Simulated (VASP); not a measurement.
# YN in VASP: work function with PBE

Aim: the work function of YN with PBE.

Everything below comes from runs of VASP 6.6.1. Logs are shortened: lines on timing, memory, paths and dates and some standing lists are left out, and cuts for length are marked.

## 1. The structure

The cell holds a slab with vacuum, 10 atoms: a = 3.467 Å, b = 4.903 Å, c = 20.935 Å, α = 90.00°, β = 90.00°, γ = 90.00°.

The cell was built by a generator and needn't be a form met in nature.

## 2. Work function, PBE

The input, INCAR:

```
SYSTEM = YN
ALGO = Normal
DIPOL = 0.5 0.5 0.500
EDIFF = 1E-6
ENCUT = 700
GGA = PE
IDIPOL = 3
ISIF = 2
ISMEAR = 0
KPAR = 4
LASPH = .True.
LCHARG = .True.
LDIPOL = .True.
LREAL = .False.
LVACPOTAV = .True.
LVHAR = .True.
LWAVE = .False.
NELM = 80
PREC = Accurate
SIGMA = 0.03
```

The input, KPOINTS:

```
k-points
0
Gamma
  7 5 1
  0 0 0
```

The input, POSCAR:

```
YN                                      
1.0
    3.4672556800      0.0000000000      0.0000000000
    0.0000000000      4.9034400000      0.0000000000
    0.0000000000      0.0000000000     20.9345493500
  Y               N             
     5     5
Direct
     1.0000000000000000    0.0000000000000000    0.3397453405161179
     0.5000000000000000    0.5000000000000000    0.4139343270815288
     1.0000000000000000    1.0000000000000000    0.5000000000000000
     0.5000000000000000    0.5000000000000000    0.5860608729184720
     1.0000000000000000    0.0000000000000000    0.6602546594838823
     1.0000000000000000    0.5000000000000000    0.3424337899184991
     0.5000000000000000    1.0000000000000000    0.4126513966992559
     1.0000000000000000    0.5000000000000000    0.5000000000000000
     0.5000000000000000    0.0000000000000000    0.5873438033007449
     0.0000000000000000    0.5000000000000000    0.6575662100815011
```

Potentials or basis: VASP PAW PBE potentials, release 64 (Y_sv, N).

Launch:

```bash
$ cat potpaw_PBE.64/Y_sv/POTCAR potpaw_PBE.64/N/POTCAR > POTCAR
$ mpirun -np 4 vasp_std > vasp.out
```

OUTCAR:

```text
SYSTEM = YN
   EDIFF = 1E-6
   ENCUT = 700
   GGA = PE
   ISIF = 2
   ISMEAR = 0
   LASPH = .True.
   LREAL = .False.
   NELM = 80
   PREC = Accurate

 ion  position               nearest neighbor table
   1  0.000  0.000  0.340-   7 2.31   7 2.31   6 2.45   6 2.45   3 3.35   2 3.38   2 3.38   2 3.38
                             2 3.38
   2  0.500  0.500  0.414-   6 2.29   6 2.29   7 2.45   7 2.45   8 2.50   8 2.50   1 3.38   1 3.38
                             1 3.38   1 3.38   3 3.50   3 3.50   3 3.50   3 3.50   4 3.60
   3  0.000  0.000  0.500-   8 2.45   8 2.45   9 2.52   9 2.52   7 2.52   7 2.52   1 3.35   5 3.35
                             4 3.50   4 3.50   4 3.50   4 3.50   2 3.50   2 3.50   2 3.50   2 3.50
   4  0.500  0.500  0.586-  10 2.29  10 2.29   9 2.45   9 2.45   8 2.50   8 2.50   5 3.38   5 3.38
                             5 3.38   5 3.38   3 3.50   3 3.50   3 3.50   3 3.50   2 3.60
   5  0.000  0.000  0.660-   9 2.31   9 2.31  10 2.45  10 2.45   3 3.35   4 3.38   4 3.38   4 3.38
                             4 3.38
   6  0.000  0.500  0.342-   2 2.29   2 2.29   1 2.45   1 2.45
   7  0.500  0.000  0.413-   1 2.31   1 2.31   2 2.45   2 2.45   3 2.52   3 2.52
   8  0.000  0.500  0.500-   3 2.45   3 2.45   4 2.50   4 2.50   2 2.50   2 2.50
   9  0.500  0.000  0.587-   5 2.31   5 2.31   4 2.45   4 2.45   3 2.52   3 2.52
  10  0.000  0.500  0.658-   4 2.29   4 2.29   5 2.45   5 2.45

  LATTYP: Found a simple orthorhombic cell.
 ALAT       =     3.4672556800
 B/A-ratio  =     1.4142135604
 C/A-ratio  =     6.0377864461

  Lattice vectors:

 A1 = (   3.4672556800,   0.0000000000,   0.0000000000)
 A2 = (   0.0000000000,   4.9034400000,   0.0000000000)
 A3 = (   0.0000000000,   0.0000000000,  20.9345493500)

Analysis of symmetry for initial positions (statically):
=====================================================================
 Subroutine PRICEL returns:
 Original cell was already a primitive cell.

 Routine SETGRP: Setting up the symmetry group for a
 simple orthorhombic supercell.

 Subroutine GETGRP returns: Found  8 space group operations
 (whereof  8 operations were pure point group operations)
 out of a pool of  8 trial point group operations.

The static configuration has the point symmetry D_2h.

Analysis of symmetry for dynamics (positions and initial velocities):
=====================================================================
 Subroutine PRICEL returns:
 Original cell was already a primitive cell.

 Routine SETGRP: Setting up the symmetry group for a
 simple orthorhombic supercell.

 Subroutine GETGRP returns: Found  8 space group operations
 (whereof  8 operations were pure point group operations)
 out of a pool of  8 trial point group operations.

The dynamic configuration has the point symmetry D_2h.

 Subroutine INISYM returns: Found  8 space group operations
 (whereof  8 operations are pure point group operations),
 and found     1 'primitive' translations

----------------------------------------------------------------------------------------

                                     Primitive cell

  volume of cell :     355.9183

  direct lattice vectors                    reciprocal lattice vectors
     3.467255680  0.000000000  0.000000000     0.288412535  0.000000000  0.000000000
     0.000000000  4.903440000  0.000000000     0.000000000  0.203938460  0.000000000
     0.000000000  0.000000000 20.934549350     0.000000000  0.000000000  0.047767926

  length of vectors
     3.467255680  4.903440000 20.934549350     0.288412535  0.203938460  0.047767926

  position of ions in fractional coordinates (direct lattice)
     0.000000000  0.000000000  0.339745341
     0.500000000  0.500000000  0.413934327
     0.000000000  0.000000000  0.500000000
     0.500000000  0.500000000  0.586060873
     0.000000000  0.000000000  0.660254659
     0.000000000  0.500000000  0.342433790
     0.500000000  0.000000000  0.412651397
     0.000000000  0.500000000  0.500000000
     0.500000000  0.000000000  0.587343803
     0.000000000  0.500000000  0.657566210

  ion indices of the primitive-cell ions
   primitive index   ion index
                 1           1
                 2           2
                 3           3
                 4           4
                 5           5
                 6           6
                 7           7
                 8           8
                 9           9
                10          10

----------------------------------------------------------------------------------------

 KPOINTS: k-points

Automatic generation of k-mesh.
 Grid dimensions read from file:
 generate k-points for:    7    5    1

 Generating k-lattice:

  Cartesian coordinates                     Fractional coordinates (reciprocal lattice)
     0.041201791  0.000000000  0.000000000     0.142857143  0.000000000  0.000000000
     0.000000000  0.040787692  0.000000000     0.000000000  0.200000000  0.000000000
     0.000000000  0.000000000  0.047767926     0.000000000  0.000000000  1.000000000

  Length of vectors
     0.041201791  0.040787692  0.047767926

  Shift w.r.t. Gamma in fractional coordinates (k-lattice)
     0.000000000  0.000000000  0.000000000

 Subroutine IBZKPT returns following result:
 ===========================================

 Found     12 irreducible k-points:

 Following reciprocal coordinates:
            Coordinates               Weight
  0.000000  0.000000  0.000000      1.000000
  0.142857  0.000000  0.000000      2.000000
  0.285714  0.000000  0.000000      2.000000
  0.428571  0.000000  0.000000      2.000000
  0.000000  0.200000  0.000000      2.000000
  0.142857  0.200000  0.000000      4.000000
  0.285714  0.200000  0.000000      4.000000
  0.428571  0.200000  0.000000      4.000000
  0.000000  0.400000  0.000000      2.000000
  0.142857  0.400000  0.000000      4.000000
  0.285714  0.400000  0.000000      4.000000
  0.428571  0.400000  0.000000      4.000000
   k-points           NKPTS =     12   k-points in BZ     NKDIM =     12   number of bands    NBANDS=     48
   number of dos      NEDOS =    301   number of ions     NIONS =     10
   total plane-waves  NPLWV = 241920
   dimension x,y,z NGX =    30 NGY =   42 NGZ =  192
   dimension x,y,z NGXF=    60 NGYF=   84 NGZF=  384
   ions per type =               5   5
   NGX,Y,Z   is equivalent  to a cutoff of  14.38, 14.24, 15.25 a.u.
   NGXF,Y,Z  is equivalent  to a cutoff of  28.77, 28.48, 30.49 a.u.
 SYSTEM =  YN
   PREC   = accura    normal or accurate (medium, high low for compatibility)
   ISTART =      0    job   : 0-new  1-cont  2-samecut
   ICHARG =      2    charge: 1-file 2-atom 10-const
   ISPIN  =      1    spin polarized calculation?
   LNONCOLLINEAR =      F non collinear calculations
   LSORBIT =      F    spin-orbit coupling
   LASPH  =      T    aspherical Exc in radial PAW
   ENCUT  =  700.0 eV  51.45 Ry    7.17 a.u.   7.48 10.58 45.16*2*pi/ulx,y,z
   NELM   =     80;   NELMIN=  2; NELMDL= -5     # of ELM steps
   EDIFF  = 0.1E-05   stopping-criterion for ELM
   LREAL  =      F    real-space projection
   EDIFFG = 0.1E-04   stopping-criterion for IOM
   NSW    =      0    number of steps for IOM
   IBRION =     -1    ionic relax: 0-MD 1-quasi-New 2-CG
   NFREE  =      0    steps in history (QN), initial steepest desc. (CG)
   ISIF   =      2    stress and relaxation
   ISYM   =      2    0-nonsym 1-usesym 2-fastsym
   POTIM  = 0.5000    time-step for ionic-motion
   TEBEG  =    0.0;   TEEND  =   0.0 temperature during run
   PSTRESS=    0.0 pullay stress
   NELECT =      80.0000    total number of electrons
   NUPDOWN=      -1.0000    fix difference up-down
   EMIN   =  10.00;   EMAX   =-10.00  energy-range for DOS
   EFERMI =   0.00;   METHOD = LEGACY
   ISMEAR =     0;   SIGMA  =   0.03  broadening in eV -4-tet -1-fermi 0-gaus
   EFERMI_NEDOS =   21; number of points for ismear=-14 and -15
   IALGO  =     38    algorithm
   IMIX   =      4    mixing-type and parameters
     AMIX     =   0.40;   BMIX     =  1.00
     AMIX_MAG =   1.60;   BMIX_MAG =  1.00
  volume/ion in A,a.u.               =      35.59       240.19
  Fermi-wavevector in a.u.,A,eV,Ry     =   0.995378  1.880992 13.480345  0.990777
  Thomas-Fermi vector in A             =   2.127394
   LORBIT       =      0    0 simple, 1 ext, 2 COOP (PROOUT), +10 PAW based schemes
   GGA     = PE    functional components
   LHFCALC =     F    Hartree Fock is set to
   AEXX    =    0.0000 exact exchange contribution
   IVDW    =     0    specifies the selected vdW correction
   LEPSILON=     F    determine dielectric tensor
   LRPA    =     F    only Hartree local field effects (RPA)
 non-spin polarized calculation
 Gauss-broadening in eV      SIGMA  =   0.03
  energy-cutoff  :      700.00
  volume of cell :      355.92
 maximum number of plane-waves:     15003
 NGX is ok and might be reduce to    30
   NGX = 15   NGY = 21   NGZ = 91

 number of electron      80.0000009 magnetization

 dipolmoment           0.000000      0.000000      0.001378 electrons x Angstroem

 Free energy of the ion-electron system (eV)
  ---------------------------------------------------
  ext. energy  EPLUGINS =         0.00000000
  ---------------------------------------------------
  free energy    TOTEN  =       -86.31509396 eV

  energy without entropy =      -86.31439319  energy(sigma->0) =      -86.31474357

 E-fermi :   0.4825     XC(G=0):  -5.4997

 val. band max:        0.4654239211   @ k =   0.0000   0.0000   0.0000
 cond. band min:       0.4996103404   @ k =   0.0000   0.0000   0.0000
 fundamental gap:      0.0341864194
 Fermi energy:         0.4825038597

 k-point     1 :       0.0000    0.0000    0.0000
  band No.  band energies     occupation
      1     -42.0577      2.00000
      2     -42.0441      2.00000
      3     -41.6499      2.00000
      4     -40.3038      2.00000
      5     -40.2906      2.00000
      6     -22.4754      2.00000
[... 40 lines left out ...]
     47       3.0244      0.00000
     48       3.1761      0.00000

 k-point     2 :       0.1429    0.0000    0.0000
  band No.  band energies     occupation
      1     -42.0504      2.00000
      2     -42.0368      2.00000
      3     -41.6429      2.00000
      4     -40.2967      2.00000
      5     -40.2834      2.00000
      6     -22.4563      2.00000
[... 40 lines left out ...]
     47       3.0371      0.00000
     48       3.2364      0.00000

 k-point     3 :       0.2857    0.0000    0.0000
  band No.  band energies     occupation
      1     -42.0338      2.00000
      2     -42.0202      2.00000
      3     -41.6270      2.00000
      4     -40.2808      2.00000
      5     -40.2670      2.00000
      6     -22.4301      2.00000
[... 40 lines left out ...]
     47       2.6296      0.00000
     48       3.1772      0.00000

 k-point     4 :       0.4286    0.0000    0.0000
  band No.  band energies     occupation
      1     -42.0204      2.00000
      2     -42.0069      2.00000
      3     -41.6141      2.00000
      4     -40.2679      2.00000
      5     -40.2539      2.00000
      6     -22.5392      2.00000
[... 346 lines left out ...]
     47       4.0038      0.00000
     48       4.1913      0.00000

 k-point    11 :       0.2857    0.4000    0.0000
  band No.  band energies     occupation
      1     -42.0329      2.00000
      2     -42.0193      2.00000
      3     -41.6260      2.00000
      4     -40.2812      2.00000
      5     -40.2669      2.00000
      6     -22.4722      2.00000
[... 40 lines left out ...]
     47       3.7908      0.00000
     48       4.2765      0.00000

 k-point    12 :       0.4286    0.4000    0.0000
  band No.  band energies     occupation
      1     -42.0199      2.00000
      2     -42.0063      2.00000
      3     -41.6135      2.00000
      4     -40.2673      2.00000
      5     -40.2532      2.00000
      6     -22.5833      2.00000
[... 40 lines left out ...]
     47       3.8567      0.00000
     48       3.9361      0.00000

------------------------ aborting loop because EDIFF is reached ----------------------------------------

  FORCE on cell =-STRESS in cart. coord.  units (eV):
  Direction    XX          YY          ZZ          XY          YZ          ZX
  --------------------------------------------------------------------------------------
  -------------------------------------------------------------------------------------
  Total        5.9800018    -11.7311799     -0.1397450      0.0000000      0.0000000      0.0000000
  in kB       26.9191625    -52.8082682     -0.6290665      0.0000000      0.0000000      0.0000000
  external PRESSURE =      -8.8393907 kB  Pullay stress =       0.0000000 kB

 VOLUME and BASIS-vectors are now :
 -----------------------------------------------------------------------------
  energy-cutoff  :      700.00
  volume of cell :      355.92
      direct lattice vectors                 reciprocal lattice vectors
     3.467255680  0.000000000  0.000000000     0.288412535  0.000000000  0.000000000
     0.000000000  4.903440000  0.000000000     0.000000000  0.203938460  0.000000000
     0.000000000  0.000000000 20.934549350     0.000000000  0.000000000  0.047767926

 POSITION                                       TOTAL-FORCE (eV/Angst)
 -----------------------------------------------------------------------------------
      0.00000      0.00000      7.11242         0.000000      0.000000     -0.003977
      1.73363      2.45172      8.66553         0.000000      0.000000     -0.002783
      0.00000      0.00000     10.46727         0.000000      0.000000      0.000000
      1.73363      2.45172     12.26892         0.000000      0.000000      0.002783
      0.00000      0.00000     13.82213         0.000000      0.000000      0.003977
      0.00000      2.45172      7.16870         0.000000      0.000000      0.003137
      1.73363      0.00000      8.63867         0.000000     -0.000000      0.000622
      0.00000      2.45172     10.46727         0.000000      0.000000      0.000000
      1.73363      0.00000     12.29578         0.000000     -0.000000     -0.000622
      0.00000      2.45172     13.76585         0.000000      0.000000     -0.003137
 -----------------------------------------------------------------------------------
    total drift:                                0.000000      0.000000      0.265826

  FREE ENERGIE OF THE ION-ELECTRON SYSTEM (eV)
  ---------------------------------------------------
  free  energy   TOTEN  =       -86.3150939584 eV

  energy  without entropy=      -86.3143931907  energy(sigma->0) =      -86.31474357

 vacuum level on the upper side and lower side of the slab         3.100         3.085
```

Wall time 4.4 min (4 MPI ranks of Intel Xeon Platinum 8488C (Sapphire Rapids), shared host); peak memory 0.69 GiB.

What came out:

```yaml
Free_energy: -86.3151 eV
Largest_force: 0.004 eV/Å
Band_gap_on_the_k_mesh: 0.03 eV, direct
Ionisation_potential_of_the_upper_face: 2.63 eV
```

Forces on the atoms (eV/Å):
```
Y    0.000  0.000 -0.004
Y    0.000  0.000 -0.003
Y    0.000  0.000  0.000
Y    0.000  0.000  0.003
Y    0.000  0.000  0.004
N    0.000  0.000  0.003
N    0.000  0.000  0.001
N    0.000  0.000  0.000
N    0.000  0.000 -0.001
N    0.000  0.000 -0.003
```
